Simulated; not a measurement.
## Energy ranking of Tm₂MgC₂ structures

Theory: DFT PBE, scalar-relativistic, plane waves, PAW, and for the lanthanide a 4f-in-core norm-conserving potential. All cells share a 690 eV cutoff and Γ-centred k meshes spaced at most about 0.3 Å⁻¹ (about 0.25 or finer for metals, 2π included). No spin polarisation.

Energies over the elements count from the elements' standard structures at the same level, with no fitted energy shifts.

These are static total energies at zero pressure. Larger cells and other orderings weren't all tried, so the list isn't exhaustive. The reference form of C is held partly by dispersion forces, which this level lacks.

Invented guesses were relaxed alike, and ends that match in structure were merged. ΔE counts from the first row. Coordination counts C atoms around Mg and Tm (those within 1.25 times the shortest such distance or 1.15 times the sum of covalent radii, 1.27 where that leaves under three; the shortest distance is added where it exceeds 1.18 times the sum of covalent radii). The ends were matched against large subsets of the Crystallography Open Database and the Materials Project, so a missing match doesn't prove that a structure is unreported.

```
#           reached from  type and space group  atoms  Å³/atom           coordination  ΔE (meV/atom)  gap on mesh (eV)  in databases
1  Ba2ZnN2 type (I4/mmm)      I4/mmm (No. 139)      5     17.1             Tm 5, Mg 2              0              0.00      no match
2  LaAl2Ge2 type (P-3m1)       P-3m1 (No. 164)      5     15.6  Tm 5, Mg 6 from 2.7 Å            133              0.00      no match
3   Tb2AlNi2 type (Immm)         Immm (No. 71)      5     16.7             Tm 4, Mg 4            189              0.00      no match
```

The lowest: Space group I4/mmm (No. 139), tetragonal, a = 3.526 Å, c = 13.746 Å. Tm is surrounded by 5 C at 2.42–2.50 Å, 4 Mg at 3.38 Å and 8 Tm at 3.40–3.53 Å; Mg is surrounded by 2 C at 2.17 Å and 8 Tm at 3.38 Å; C is surrounded by 1 Mg at 2.17 Å and 5 Tm at 2.42–2.50 Å. Its energy over the elements is −0.14 eV/atom. Whether it is stable depends on the other phases of the system, which aren't compared here. An observed structure of this formula, if there is one, may be missing.

```
Tm Mg C
1.0
    -1.76313    1.76313    6.87281
     1.76313   -1.76313    6.87281
     1.76313    1.76313   -6.87281
Tm Mg C
2 1 2
Direct
  0.66598 0.66598 0.00000
  0.33402 0.33402 0.00000
  0.00000 0.00000 0.00000
  0.84211 0.84211 0.00000
  0.15789 0.15789 0.00000
```

The second: Space group P-3m1 (No. 164), trigonal, a = 4.161 Å, c = 5.217 Å. Tm is surrounded by 3 C at 2.42 Å, 2 C at 2.57–2.65 Å and 3 Mg at 2.82 Å; around Mg lie 6 C at 2.67 Å and 6 Tm at 2.82 Å; around C lie 3 Tm at 2.42 Å, 2 Tm at 2.57–2.65 Å and 3 Mg at 2.67 Å. Counting C atoms around Mg and Tm, the first has Tm 5, Mg 2 and the second has Tm 5, Mg 6 from 2.7 Å. Cells relaxed within their symmetry can be saddle points.

```yaml
crystal:
  lattice:
    - [4.16109, 0.00000, 0.00000]
    - [-2.08054, 3.60361, 0.00000]
    - [0.00000, 0.00000, 5.21706]
  atoms:
    - { symbol: Tm, position: [0.33333, 0.66667, 0.71717] }
    - { symbol: Tm, position: [0.66667, 0.33333, 0.28283] }
    - { symbol: Mg, position: [0.00000, 0.00000, 0.00000] }
    - { symbol: C, position: [0.33333, 0.66667, 0.22482] }
    - { symbol: C, position: [0.66667, 0.33333, 0.77518] }
```

Some types were kept out of the candidates beforehand, so the set may lack a known form.

The lanthanide is trivalent by construction, without f bands, f moments or other valences. The reference runs of the other elements, and any phases without the lanthanide, used 420 eV, which shifts energies against them by under 10 meV/atom. The lanthanide's reference is the lowest of its hcp, dhcp and fcc cells.
